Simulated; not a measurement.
**GaAs: reading a single point**

```
Ga As
1.0
     0.00000    2.90413    2.90413
     2.90413    0.00000    2.90413
     2.90413    2.90413    0.00000
Ga As
1 1
Direct
  0.00000 0.00000 0.00000
  0.25000 0.25000 0.25000
```

Single point with PBE, no spin polarisation. Cutoff 420 eV, PAW datasets, 10×10×10 Γ-centred k mesh, gaussian filling (width 0.1401 eV).

Is it stable against the elements?

-0.35 eV an atom against the elements' usual phases (free molecules for gases, crystals otherwise, with no correction for O₂ or N₂), so it is bound against them; other compounds may still compete. Relaxing would lower it.

Is the cell too large or too small?

The pressure is -1.8 GPa (compression positive), so with the atoms held at these fractions the cell would first shrink.

Describe some of the short contacts.

Ga–As at 2.52 Å: least valence density 0.43 e/Å³ and ELF 0.58 there. Both are smooth PAW fields, read partly inside the augmentation spheres.

Metal or insulator?

It is a semimetal on this mesh, with about 0.033 states/eV a cell as the mean within 0.25 eV of the Fermi level, mostly As p (80 %) and Ga p (14 %).

Origin: a known structure type with other elements, at an estimated volume, so it need not be a known compound.

The run behind this (2 atoms in its input) took 25 s on one thread (processor not recorded). The program was a development build.
